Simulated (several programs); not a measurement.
# What each method gives for LaN (CsCl type)

LaN (CsCl type), relaxed with r2SCAN in the unnamed code, was computed with several methods. It is cubic, Pm-3m (No. 221); conventional cell a = 3.166 Å, 15.87 Å³ an atom. Around La lie 8 N at 2.74 Å; around N lie 8 La at 2.74 Å. No spin polarisation. The prototype was imposed, so other structures may be more stable.

```cif
data_structure
_symmetry_space_group_name_H-M 'Pm-3m'
_symmetry_Int_Tables_number 221
_cell_length_a 3.1661
_cell_length_b 3.1661
_cell_length_c 3.1661
_cell_angle_alpha 90.000
_cell_angle_beta 90.000
_cell_angle_gamma 90.000
_cell_volume 31.74
loop_
_atom_site_label
_atom_site_type_symbol
_atom_site_symmetry_multiplicity
_atom_site_Wyckoff_symbol
_atom_site_fract_x
_atom_site_fract_y
_atom_site_fract_z
_atom_site_occupancy
La1 La 1 a 0.00000 0.00000 0.00000 1
N1 N 1 b 0.50000 0.50000 0.50000 1
```

Gaps and times are for a single point on this cell; volume and bulk modulus come from each method's own relaxation or energy curve at fixed shape. Times are rough, from shared hosts (Arm Neoverse V1; Intel Xeon Processor @ 2.50GHz), and each method has its own mesh and cell size. PM6 (MOPAC), PM7 (MOPAC) treat a cluster of cells at its zone centre, which samples few k points: where these miss a band edge, the gap comes out too large for that reason alone. Gaps from k meshes are read at a limited set of points (mesh, symmetry points, PBE's band edges), so each method's own least gap may be somewhat smaller. xTB and the PM methods were fitted mostly to molecules, and can miss a solid's gap by electronvolts. Times of the plane-wave ladder aren't listed, since it ran on unlike processors and cards. d marks a direct gap, i an indirect one (no mark: not told apart), a dash a value that wasn't computed or didn't pass its checks.

```tsv
method	kind	gap (eV)	own volume (Å³/atom)	bulk modulus (GPa)	atoms computed	processor time
PBEsol	semilocal	–	15.24	–	2	–
light PBE (260 eV and a coarse mesh)	light plane-wave	overlap 0.36	–	–	2	0.71 s
PBE	semilocal	overlap 0.39	15.95	124	2	–
r2SCAN	semilocal	overlap 0.23	15.87	133	2	–
LDA	semilocal	overlap 0.39	14.88	–	2	–
PM7 (MOPAC)	semi-empirical	6.57	–	–	cluster	–
PBE+SOC	semilocal	overlap 0.20	–	–	2	–
PM6 (MOPAC)	semi-empirical	3.37	–	–	cluster	–
HSE06+SOC	hybrid	0.32 i	–	–	2	–
```

Volumes against r2SCAN's: PBEsol -3.9 %, PBE +0.5 %, LDA -6.2 %.

Runs without a result: GFN1-xTB (tblite) (single point), GFN2-xTB (tblite) (single point), PBE/single zeta (GPAW) (single point).

With PBE and r2SCAN the bands overlap or touch, or nearly. Semilocal functionals can close a real gap, so this doesn't show a metal; small gaps of other methods may in turn close between the points read or with spin-orbit coupling, and the solid may be a semimetal.

Only the rows marked +SOC include spin-orbit coupling.
